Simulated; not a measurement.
Molecular dynamics on a 1×1×1 supercell (4 atoms) of SiGe (ordering on diamond), relaxed with r2SCAN. Forces come from PBEsol in a plane-wave code: a Nosé-Hoover thermostat at fixed volume, 200 K, steps of 1.5 fs. Spin polarisation is off, nuclei are classical, and the run is far too short for thermal averages. The structure comes from a prototype and may be hypothetical.

```yaml
crystal:
  lattice:
    - [1.9627184941, 1.1331760509, 6.4105976082]
    - [-1.9627184941, 1.1331760509, 6.4105976082]
    - [0.0, -2.2663521018, 6.4105976082]
  atoms:
    - { symbol: Si, position: [0.1861189419, 0.1861189419, 0.1861189419] }
    - { symbol: Ge, position: [0.6889769731, 0.6889769731, 0.6889769731] }
    - { symbol: Si, position: [0.8138810581, 0.8138810581, 0.8138810581] }
    - { symbol: Ge, position: [0.3110230269, 0.3110230269, 0.3110230269] }
kpoints:
  mp_grid: { grid: [4, 4, 4] }
hamiltonian:
  xc: pbesol
scf:
  occupations: { method: fermi_dirac, width: 0.02 }
md:
  ensemble: nvt_nose_hoover
  temperature: 200
  timestep: 1.5
  n_steps: 40
  initial_velocities: maxwell_boltzmann
  seed: 9692
```

Command: `dft run input.yaml --threads 4 --pin off --max-ram 3686MiB --backend cpu --events-out ev --progress --plain --runs-dir out`. It took 58 s on 4 threads of Arm Neoverse N1 (shared host); peak host memory 0.41 GiB.

Question: How do temperature and energy develop?

Answer: The temperature starts at 200 K, is lowest at step 17 (28 K, 25.5 fs) and ends at 173 K. The atoms start on their lattice sites with kinetic energy alone, so much of it first passes into potential energy. By the last step the atoms have moved 0.04 Å in the root mean square, the drift of the whole cell taken out, 0.05 Å at most.
```csv
step,t (fs),T (K),free energy F from step 0 (meV/atom),kinetic energy (meV/atom),largest force (eV/Å)
0,0,200,0.0,19.4,0.03
1,1.5,198,0.2,19.2,0.11
2,3,193,0.7,18.7,0.19
3,4.5,185,1.4,17.9,0.29
4,6,174,2.5,16.9,0.39
5,7.5,161,3.8,15.6,0.49
6,9,146,5.2,14.2,0.58
7,10.5,130,6.8,12.6,0.66
8,12,114,8.4,11.0,0.74
9,13.5,98,10.0,9.5,0.82
10,15,82,11.5,8.0,0.89
11,16.5,68,12.9,6.6,0.95
12,18,55,14.1,5.4,1.00
13,19.5,45,15.1,4.4,1.05
14,21,37,15.9,3.6,1.08
15,22.5,31,16.5,3.0,1.11
16,24,28,16.7,2.8,1.13
17,25.5,28,16.8,2.7,1.14
18,27,30,16.6,2.9,1.14
19,28.5,34,16.3,3.3,1.14
20,30,39,15.7,3.8,1.13
21,31.5,46,15.1,4.5,1.11
22,33,54,14.4,5.2,1.08
23,34.5,62,13.6,6.0,1.05
24,36,71,12.8,6.9,1.01
25,37.5,80,12.0,7.7,0.97
26,39,88,11.2,8.5,0.93
27,40.5,96,10.5,9.3,0.87
28,42,103,9.9,10.0,0.82
29,43.5,110,9.3,10.7,0.76
30,45,117,8.7,11.3,0.70
31,46.5,123,8.2,11.9,0.63
32,48,129,7.7,12.5,0.60
33,49.5,135,7.2,13.1,0.61
34,51,142,6.7,13.7,0.63
35,52.5,148,6.2,14.4,0.65
36,54,154,5.8,15.0,0.65
37,55.5,160,5.3,15.5,0.65
38,57,165,5.0,16.0,0.64
39,58.5,170,4.7,16.5,0.61
40,60,173,4.5,16.8,0.58
```

Positions (Å) and forces (eV/Å) at step 40:
```
Si  -0.038  -0.027   3.544     0.322  -0.234   0.420
Ge   0.018   0.012  13.268    -0.176   0.023  -0.269
Si  -0.014  -0.047  15.654    -0.293   0.276  -0.075
Ge   0.002   0.017   5.977     0.147  -0.064  -0.076
```
